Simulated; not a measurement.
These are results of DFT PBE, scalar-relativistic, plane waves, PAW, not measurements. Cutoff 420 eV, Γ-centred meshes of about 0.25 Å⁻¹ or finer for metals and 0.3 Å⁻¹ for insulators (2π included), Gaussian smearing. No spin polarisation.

Temperature and zero-point effects are left out.

Two forms of MgZr₂N₂ were relaxed alike.

A.

```
CELL_PARAMETERS angstrom
3.22576 0.00000 0.00000
-1.61288 2.79359 0.00000
0.00000 0.00000 7.84246
ATOMIC_POSITIONS crystal
Mg 0.00000 0.00000 0.99742
Zr 0.66667 0.33333 0.67558
Zr 0.33333 0.66667 0.34327
N 0.33333 0.66667 0.84236
N 0.00000 0.00000 0.51137
```

B.

```
CELL_PARAMETERS angstrom
3.58726 0.00000 0.00000
-1.79363 3.10666 0.00000
0.00000 0.00000 8.28659
ATOMIC_POSITIONS crystal
Mg 0.00000 0.00000 0.50000
Zr 0.33333 0.66667 0.15690
Zr 0.66667 0.33333 0.84310
N 0.33333 0.66667 0.88925
N 0.66667 0.33333 0.11075
```

**Question.** Which is lower in energy, and by how much?

**Answer.** A is lower, by 247 meV/atom. A has space group P3m1 (No. 156), 14.1 Å³/atom and no gap on its mesh; B has space group P-3m1 (No. 164), 18.5 Å³/atom and no gap. Counting N atoms around Mg and Zr (those within 1.25 times the shortest such distance or 1.15 times the sum of covalent radii, 1.27 where that leaves under three; the shortest distance is added where it exceeds 1.18 times the sum of covalent radii; a slash parts the counts of unlike sites), A has Mg 3, Zr 3/6 and B has Mg 6 from 3.8 Å, Zr 4. The denser one is the lower, and pressure would at first widen the difference. Both come from trial cells of a structure search, whose lowest cell (I4/mmm, 14.0 Å³/atom) lies 15 meV/atom below the lower of the two.

The zero gap of P3m1 may come from the functional, which often closes small gaps, or the cell may be a true semimetal. Trial moments fell under 0.15 μB along the way in P3m1 and P-3m1; another start might hold them. With atoms moved at random, A came back. B had no clear such test and can be a saddle point. Some structure types and database cells were kept out of the candidates from the start, so a known form may be missing.

Wall-clock times with 5 atoms in the input, where recorded: PBE single point (2 runs), 8.4 to 10 s each; PBE cell relaxation (3 runs), 59 s to 2.5 min each. They ran on one thread of Arm Neoverse V1. Launch command: `dft run input.yaml --threads 1 --pin off --max-ram 2560MiB --backend cpu --events-out ev --progress --plain --runs-dir out`. The times give a sense of scale, and aren't a controlled comparison. The hosts were shared with other jobs. The program was a development build.
